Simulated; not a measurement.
Molecular dynamics on a 2×2×1 supercell (12 atoms) of WSe2 (CdI2 type), relaxed with r2SCAN+rVV10. Forces come from PBEsol in a PAW code: a Nosé-Hoover thermostat at fixed volume, 450 K, steps of 1.5 fs. Classical nuclei, no spin polarisation; a few dozen steps show the first response, not equilibrium. The structure comes from a prototype and may be hypothetical.

```yaml
crystal:
  lattice:
    - [6.6306883749, -1.0e-10, 0.0]
    - [-3.3153441874, 5.7423445773, 0.0]
    - [0.0, 0.0, 6.5191986732]
  atoms:
    - { symbol: W, position: [0.0, 0.0, 0.0] }
    - { symbol: Se, position: [0.1666666667, 0.3333333333, 0.257168382] }
    - { symbol: Se, position: [0.3333333333, 0.1666666667, 0.742831618] }
    - { symbol: W, position: [0.0, 0.5, 0.0] }
    - { symbol: Se, position: [0.1666666667, 0.8333333333, 0.257168382] }
    - { symbol: Se, position: [0.3333333333, 0.6666666667, 0.742831618] }
    - { symbol: W, position: [0.5, 0.0, 0.0] }
    - { symbol: Se, position: [0.6666666667, 0.3333333333, 0.257168382] }
    - { symbol: Se, position: [0.8333333333, 0.1666666667, 0.742831618] }
    - { symbol: W, position: [0.5, 0.5, 0.0] }
    - { symbol: Se, position: [0.6666666667, 0.8333333333, 0.257168382] }
    - { symbol: Se, position: [0.8333333333, 0.6666666667, 0.742831618] }
kpoints:
  mp_grid: { grid: [3, 3, 2] }
hamiltonian:
  xc: pbesol
scf:
  occupations: { method: fermi_dirac, width: 0.039 }
md:
  ensemble: nvt_nose_hoover
  temperature: 450
  timestep: 1.5
  n_steps: 20
  initial_velocities: maxwell_boltzmann
  seed: 5093
```

Command: `dft run input.yaml --threads 4 --pin off --max-ram 3686MiB --backend cpu --events-out ev --progress --plain --runs-dir out`.

Question: What wall time did it need on 4 threads of Arm Neoverse N1, on a shared host, and how much host memory at the peak?

Answer: About 2.9 min, with a peak of 1 GiB.

```csv
step,t (fs),T (K),free energy F from step 0 (meV/atom),kinetic energy (meV/atom),largest force (eV/Å)
0,0,450,0.0,53.3,0.04
1,1.5,450,0.0,53.3,0.09
2,3,448,0.2,53.1,0.19
3,4.5,446,0.5,52.8,0.29
4,6,443,0.8,52.5,0.38
5,7.5,439,1.3,52.0,0.48
6,9,434,1.8,51.5,0.57
7,10.5,429,2.5,50.9,0.66
8,12,424,3.1,50.2,0.75
9,13.5,418,3.8,49.6,0.84
10,15,413,4.5,48.9,0.93
11,16.5,407,5.1,48.2,1.01
12,18,402,5.8,47.6,1.09
13,19.5,397,6.3,47.0,1.17
14,21,393,6.8,46.6,1.24
15,22.5,390,7.2,46.2,1.31
16,24,387,7.5,45.9,1.38
17,25.5,386,7.7,45.8,1.44
18,27,386,7.7,45.8,1.50
19,28.5,388,7.5,46.0,1.55
20,30,391,7.2,46.4,1.60
```

The temperature starts at 450 K, is lowest at step 17 (386 K, 25.5 fs) and ends at 391 K. By the last step the atoms have moved 0.08 Å in the root mean square, the drift of the whole cell taken out, 0.12 Å at most.

Positions (Å) and forces (eV/Å) at step 20:
```
W    0.011   0.106  -0.044    -0.136   0.629   0.809
Se   0.035   1.854   1.730     0.162   0.295   0.533
Se   1.608   0.958   4.817     0.740   0.295  -0.632
W   -1.622   2.790   0.085     0.907  -0.388  -1.255
Se  -1.656   4.770   1.676     0.028   0.225  -0.476
Se  -0.096   3.810   4.808     0.810   0.188   0.758
W    3.286   0.047  -0.028     0.128   0.238   0.250
Se   3.399   1.873   1.699    -1.037   0.061   0.206
Se   5.007   1.017   4.823    -0.568  -0.452  -0.222
W    1.610   2.832   0.010    -0.529  -0.907  -0.590
Se   1.670   4.753   1.630    -0.031   0.220  -0.331
Se   3.367   3.859   4.841    -0.472  -0.405   0.950
```

Overlapping bands make a metal at that level, for which these meshes are coarse; small forces, stresses and energy differences are uncertain. A small overlap in a semilocal functional can be an artefact that a hybrid or GW lifts.
